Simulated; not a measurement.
A relaxation computed with an electronic-structure code, from input to last step.

```yaml
crystal:
  lattice:
    - [2.6567296449, -4.0974887652, 0.0]
    - [2.6567296449, 4.0974887652, 0.0]
    - [0.0, 0.0, 3.6486658978]
  atoms:
    - { symbol: Hf, position: [0.6321, 0.3679, 0.25] }
    - { symbol: Hf, position: [0.3679, 0.6321, 0.75] }
    - { symbol: O, position: [0.1751, 0.8249, 0.25] }
    - { symbol: O, position: [0.8249, 0.1751, 0.75] }
    - { symbol: O, position: [0.1179, 0.3079, 0.25] }
    - { symbol: O, position: [0.8821, 0.6921, 0.75] }
    - { symbol: O, position: [0.3079, 0.1179, 0.75] }
    - { symbol: O, position: [0.6921, 0.8821, 0.25] }
basis:
  ecutwfc: 420
kpoints:
  mp_grid: { grid: [4, 4, 6] }
hamiltonian:
  xc: pbe
scf:
  occupations: { method: gaussian, width: 0.1 }
  lower_state_search: "off"
output:
  forces: true
  stress: true
  eigenvalues: true
relax:
  adjacent_minimum: "off"
  f_tol: 0.04
  max_steps: 70
  cell: { stress_tol: 0.4 }
```

```bash
dft run input.yaml --threads 1 --pin off --max-ram 2560MiB --backend cpu --events-out ev --progress --plain --runs-dir out
```

Level of theory: DFT PBE, scalar-relativistic, plane waves, PAW.

Of 16 frames 10 are shown, positions in Å and forces in eV/Å; the SCF threshold varies from step to step. Steps run on the plane waves of an earlier cell, with a Pulay correction in the pressure. The basis is chosen afresh for the last frame, the zero of the energies, and at times for earlier ones too; energy and pressure step there, also at an unchanged geometry. Here that happened at step 13 (-21 meV/atom, 2.7 GPa); the frames before carry an error of that size. The mark taken_back stands on steps that the optimiser undid.

```xyz
8
Lattice="2.6567 -4.0975 0.0000 2.6567 4.0975 0.0000 0.0000 0.0000 3.6487" Properties=species:S:1:pos:R:3:forces:R:3 pbc="T T T" step=1 free_energy_over_end_meV_per_atom=930.03 pressure_GPa=-7.35
Hf    2.6567   -1.0826    0.9122    0.0000   -5.4683    0.0000
Hf    2.6567    1.0826    2.7365    0.0000    5.4683    0.0000
O     2.6567    2.6625    0.9122    0.0000   -2.6274    0.0000
O     2.6567   -2.6625    2.7365    0.0000    2.6274    0.0000
O     1.1312    0.7785    0.9122    4.1390    0.0411    0.0000
O     4.1822   -0.7785    2.7365   -4.1390   -0.0411    0.0000
O     1.1312   -0.7785    2.7365    4.1390   -0.0411    0.0000
O     4.1822    0.7785    0.9122   -4.1390    0.0411    0.0000
8
Lattice="2.4783 -3.9192 0.0000 2.4783 3.9192 0.0000 0.0000 0.0000 3.8220" Properties=species:S:1:pos:R:3:forces:R:3 pbc="T T T" step=3 free_energy_over_end_meV_per_atom=256.96 pressure_GPa=12.74
Hf    2.4783   -1.3478    0.9555    0.0000    0.0996    0.0000
Hf    2.4783    1.3478    2.8665    0.0000   -0.0996    0.0000
O     2.4783    2.3875    0.9555    0.0000    1.7071    0.0000
O     2.4783   -2.3875    2.8665    0.0000   -1.7071    0.0000
O     1.3669    0.7460    0.9555   -1.1067   -0.1100    0.0000
O     3.5897   -0.7460    2.8665    1.1067    0.1100    0.0000
O     1.3669   -0.7460    2.8665   -1.1067    0.1100    0.0000
O     3.5897    0.7460    0.9555    1.1067   -0.1100    0.0000
8
Lattice="2.5500 -3.8835 0.0000 2.5500 3.8835 0.0000 0.0000 0.0000 3.9283" Properties=species:S:1:pos:R:3:forces:R:3 pbc="T T T" step=4 free_energy_over_end_meV_per_atom=205.48 pressure_GPa=-3.26
Hf    2.5500   -1.3440    0.9821    0.0000   -0.4464    0.0000
Hf    2.5500    1.3440    2.9462    0.0000    0.4464    0.0000
O     2.5500    2.4462    0.9821    0.0000    0.4936    0.0000
O     2.5500   -2.4462    2.9462    0.0000   -0.4936    0.0000
O     1.3957    0.7491    0.9821   -0.2255    0.2877    0.0000
O     3.7043   -0.7491    2.9462    0.2255   -0.2877    0.0000
O     1.3957   -0.7491    2.9462   -0.2255   -0.2877    0.0000
O     3.7043    0.7491    0.9821    0.2255    0.2877    0.0000
8
Lattice="2.7556 -3.5215 0.0000 2.7556 3.5215 0.0000 0.0000 0.0000 3.9294" Properties=species:S:1:pos:R:3:forces:R:3 pbc="T T T" step=6 free_energy_over_end_meV_per_atom=98.98 pressure_GPa=1.90
Hf    2.7556   -1.3636    0.9824    0.0000   -0.1855    0.0000
Hf    2.7556    1.3636    2.9471    0.0000    0.1855    0.0000
O     2.7556    2.4624    0.9824    0.0000    0.4484    0.0000
O     2.7556   -2.4624    2.9471    0.0000   -0.4484    0.0000
O     1.5606    0.7772    0.9824    0.3955   -0.1388    0.0000
O     3.9505   -0.7772    2.9471   -0.3955    0.1388    0.0000
O     1.5606   -0.7772    2.9471    0.3955    0.1388    0.0000
O     3.9505    0.7772    0.9824   -0.3955   -0.1388    0.0000
8
Lattice="3.0212 -3.3128 0.0000 3.0212 3.3128 0.0000 0.0000 0.0000 3.8071" Properties=species:S:1:pos:R:3:forces:R:3 pbc="T T T" step=8 free_energy_over_end_meV_per_atom=28.03 pressure_GPa=-0.12
Hf    3.0212   -1.4577    0.9518    0.0000   -0.0602    0.0000
Hf    3.0212    1.4577    2.8553    0.0000    0.0602    0.0000
O     3.0212    2.5566    0.9518    0.0000   -0.0232    0.0000
O     3.0212   -2.5566    2.8553    0.0000    0.0232    0.0000
O     1.8231    0.8197    0.9518    0.2062   -0.1242    0.0000
O     4.2194   -0.8197    2.8553   -0.2062    0.1242    0.0000
O     1.8231   -0.8197    2.8553    0.2062    0.1242    0.0000
O     4.2194    0.8197    0.9518   -0.2062   -0.1242    0.0000
8
Lattice="3.0208 -3.3169 0.0000 3.0208 3.3169 0.0000 0.0000 0.0000 3.8073" Properties=species:S:1:pos:R:3:forces:R:3 pbc="T T T" step=9 free_energy_over_end_meV_per_atom=28.31 pressure_GPa=-0.27 taken_back
Hf    3.0208   -1.4912    0.9518    0.0000    0.1204    0.0000
Hf    3.0208    1.4912    2.8555    0.0000   -0.1204    0.0000
O     3.0208    2.5751    0.9518    0.0000   -0.0221    0.0000
O     3.0208   -2.5751    2.8555    0.0000    0.0221    0.0000
O     1.8467    0.8105    0.9518   -0.1935    0.0865    0.0000
O     4.1949   -0.8105    2.8555    0.1935   -0.0865    0.0000
O     1.8467   -0.8105    2.8555   -0.1935   -0.0865    0.0000
O     4.1949    0.8105    0.9518    0.1935    0.0865    0.0000
8
Lattice="3.0258 -3.3266 0.0000 3.0258 3.3266 0.0000 0.0000 0.0000 3.7982" Properties=species:S:1:pos:R:3:forces:R:3 pbc="T T T" step=11 free_energy_over_end_meV_per_atom=27.42 pressure_GPa=-0.92
Hf    3.0258   -1.4727    0.9495    0.0000   -0.0576    0.0000
Hf    3.0258    1.4727    2.8486    0.0000    0.0576    0.0000
O     3.0258    2.5712    0.9495    0.0000   -0.0386    0.0000
O     3.0258   -2.5712    2.8486    0.0000    0.0386    0.0000
O     1.8379    0.8179    0.9495   -0.0246    0.0237    0.0000
O     4.2137   -0.8179    2.8486    0.0246   -0.0237    0.0000
O     1.8379   -0.8179    2.8486   -0.0246   -0.0237    0.0000
O     4.2137    0.8179    0.9495    0.0246    0.0237    0.0000
8
Lattice="3.0231 -3.3178 0.0000 3.0231 3.3178 0.0000 0.0000 0.0000 3.7981" Properties=species:S:1:pos:R:3:forces:R:3 pbc="T T T" step=13 free_energy_over_end_meV_per_atom=5.86 pressure_GPa=2.68
Hf    3.0231   -1.4712    0.9495    0.0000    0.0203    0.0000
Hf    3.0231    1.4712    2.8486    0.0000   -0.0203    0.0000
O     3.0231    2.5635    0.9495    0.0000   -0.0009    0.0000
O     3.0231   -2.5635    2.8486    0.0000    0.0009    0.0000
O     1.8353    0.8147    0.9495    0.0180   -0.0008    0.0000
O     4.2110   -0.8147    2.8486   -0.0180    0.0008    0.0000
O     1.8353   -0.8147    2.8486    0.0180    0.0008    0.0000
O     4.2110    0.8147    0.9495   -0.0180   -0.0008    0.0000
8
Lattice="3.0822 -3.2311 0.0000 3.0822 3.2311 0.0000 0.0000 0.0000 3.8410" Properties=species:S:1:pos:R:3:forces:R:3 pbc="T T T" step=14 free_energy_over_end_meV_per_atom=1.17 pressure_GPa=0.61
Hf    3.0822   -1.4650    0.9602    0.0000    0.0282    0.0000
Hf    3.0822    1.4650    2.8807    0.0000   -0.0282    0.0000
O     3.0822    2.5198    0.9602    0.0000    0.0437    0.0000
O     3.0822   -2.5198    2.8807    0.0000   -0.0437    0.0000
O     1.8842    0.7948    0.9602   -0.0029   -0.0120    0.0000
O     4.2803   -0.7948    2.8807    0.0029    0.0120    0.0000
O     1.8842   -0.7948    2.8807   -0.0029    0.0120    0.0000
O     4.2803    0.7948    0.9602    0.0029   -0.0120    0.0000
8
Lattice="3.0960 -3.2236 0.0000 3.0960 3.2236 0.0000 0.0000 0.0000 3.8426" Properties=species:S:1:pos:R:3:forces:R:3 pbc="T T T" step=16 free_energy_over_end_meV_per_atom=0.00 pressure_GPa=0.06
Hf    3.0960   -1.4667    0.9607    0.0000    0.0012    0.0000
Hf    3.0960    1.4667    2.8820    0.0000   -0.0012    0.0000
O     3.0960    2.5219    0.9607    0.0000   -0.0110    0.0000
O     3.0960   -2.5219    2.8820    0.0000    0.0110    0.0000
O     1.8951    0.7951    0.9607    0.0001   -0.0012    0.0000
O     4.2969   -0.7951    2.8820   -0.0001    0.0012    0.0000
O     1.8951   -0.7951    2.8820    0.0001    0.0012    0.0000
O     4.2969    0.7951    0.9607   -0.0001   -0.0012    0.0000
```

The start puts this composition into another compound's structure type, which needn't suit it. At the end the space group is Cmcm (tolerance 0.05 Å).

The run took 2.6 min on 1 thread of Arm Neoverse V1, with other jobs on the host, peak memory 0.4 GiB.

The k mesh is coarse. Spin–orbit coupling is left out, which can shift energies with elements as heavy as these.